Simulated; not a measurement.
Method: DFT PBE, scalar-relativistic, plane waves, PAW. Settings: cutoff 420 eV, Γ-centred meshes spaced at most about 0.3 Å⁻¹, and about 0.25 Å⁻¹ or finer for metals (2π included), Gaussian smearing. No spin polarisation.

Temperature and zero-point effects are left out.

Two relaxed structures of Ca₃Si₂N:

A. Space group P-4m2 (No. 115), tetragonal, a = 3.876 Å, c = 8.941 Å. Ca on a site of symmetry -4m2 is surrounded by 4 N at 2.74 Å and 4 Si at 2.97 Å; Ca on a site of symmetry 2mm is surrounded by 4 Si at 2.91 Å; Si has 6 Ca at 2.91–2.97 Å and 2 N at 2.97 Å; N has 4 Ca at 2.74 Å and 4 Si at 2.97 Å.

B. Space group P4mm (No. 99), tetragonal, a = 4.262 Å, c = 8.383 Å. Ca on a site of symmetry 4mm is surrounded by 1 N at 2.27 Å and 4 Si at 3.07 Å; around Ca on a site of symmetry 2mm lie 2 N at 2.32 Å and 1 Si at 2.99 Å; Si has 3 Ca at 2.99–3.07 Å and 4 Si at 3.01 Å; N is surrounded by 5 Ca at 2.27–2.32 Å.

Problem. Which form is favoured at zero pressure, and by what margin per atom?

Solution. B is lower, by 204 meV/atom. A has space group P-4m2 (No. 115), 22.4 Å³/atom and no gap on its mesh; B has space group P4mm (No. 99), 25.4 Å³/atom and no gap. Counting Ca or Si atoms around N (for each partner element, those within 1.25 times its shortest distance or 1.15 times the sum of covalent radii, where it is the nearest in units of that sum or under 1.3), A has N 4 and B has N 5. The lower one is the more open, so pressure narrows the difference. Both come from invented guesses. The lowest form computed isn't among them: it has space group P4mm (No. 99), 29.3 Å³/atom and lies 117 meV/atom below the best shown.

A magnetic state wasn't ruled out in cells without spin, among them P-4m2, P4mm. Cells relaxed within their symmetry can be saddle points. Some candidate types were left out of the draw beforehand, so a known form may be missing.
